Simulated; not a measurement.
Two states of CuF$_{2}$

```
Cu F
1.0
     3.49664   -0.08785    0.09732
    -0.12130    4.41815    0.15303
     0.70410    0.13946    4.63447
Cu F
2 4
Direct
  0.98359 0.98213 0.01289
  0.40720 0.50770 0.46727
  0.93637 0.33027 0.33557
  0.58634 0.78137 0.21701
  0.00204 0.71176 0.71523
  0.45606 0.14883 0.78328
```

Level: r2SCAN, with U_eff = 5.44 eV on Cu d (all-electron-ortho-atomic projectors); 500 eV; 5×4×4 (shifted by 0.5, 0.5, 0 steps) mesh; fermi-dirac occupations (width 0.1 eV); the program, fixed geometry.

State A: Cu1 down, Cu2 up (collinear spin). State B: Cu1 up, Cu2 up (collinear spin).

Which state is lower, and how do they differ?

State A is lower by 9.7 meV an atom at zero smearing.

```csv
state,free energy (meV/atom),largest moment in a small sphere (μB),net moment (μB/cell),gap on mesh (eV),pressure (GPa),largest force (eV/Å)
A,0.0,0.78,0.00,3.64,8.4,6.22
B,9.7,0.80,2.00,3.28,8.8,6.29
```

Origin: a strained cell with displaced atoms, so it need not be a known compound. Caveats: an odd or shifted mesh can miss the band edges, so this level's true gap may be smaller; atoms or cell far from equilibrium.

Timing: of two timed runs behind this (inputs of 6 atoms), the shorter took 62 s of wall time and the longer 91 s, on one thread (processor not recorded). The program was a development build.
